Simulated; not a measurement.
All numbers below come from DFT PBE, scalar-relativistic, plane waves, PAW. All cells share a 420 eV cutoff and Γ-centred k meshes spaced at most about 0.3 Å⁻¹ (about 0.25 or finer for metals, 2π included). No spin polarisation.

Temperature and zero-point effects are left out.

Two relaxed structures of Nb2SnB2O:

1. Space group P-3m1 (No. 164), trigonal, a = 3.358 Å, c = 9.473 Å. Nb has 1 O at 1.93 Å, 3 B at 2.26 Å and 1 Sn at 2.81 Å; Sn has 6 B at 2.54 Å and 2 Nb at 2.81 Å; B has 3 Nb at 2.26 Å and 3 Sn at 2.54 Å; O has 2 Nb at 1.93 Å.

2. Space group Cmmm (No. 65), orthorhombic, a = 6.178 Å, b = 9.375 Å, c = 3.250 Å. Around Nb lie 1 O at 1.89 Å, 4 B at 2.29 Å, 4 Nb at 3.22–3.25 Å and 2 Sn at 3.24 Å; Sn has 4 B at 2.81 Å, 4 Nb at 3.24 Å and 2 Sn at 3.25 Å; B has 4 Nb at 2.29 Å and 2 Sn at 2.81 Å; O is surrounded by 2 Nb at 1.89 Å.

Question: Which would you expect to be lower, and how large is the difference?

Answer: Cell 2 is lower, by 162 meV/atom. Cell 1 has space group P-3m1 (No. 164), 15.4 Å³/atom and no gap on its mesh; cell 2 has space group Cmmm (No. 65), 15.7 Å³/atom and no gap. Both come from invented guesses. The lowest form computed isn't among them: it has space group Cmcm (No. 63), 15.0 Å³/atom and lies 33 meV/atom below the best shown.

A magnetic state wasn't ruled out in cells without spin, among them P-3m1, Cmmm. Cells relaxed within their symmetry can be saddle points. Some candidate types were left out of the draw beforehand, so a known form may be missing.
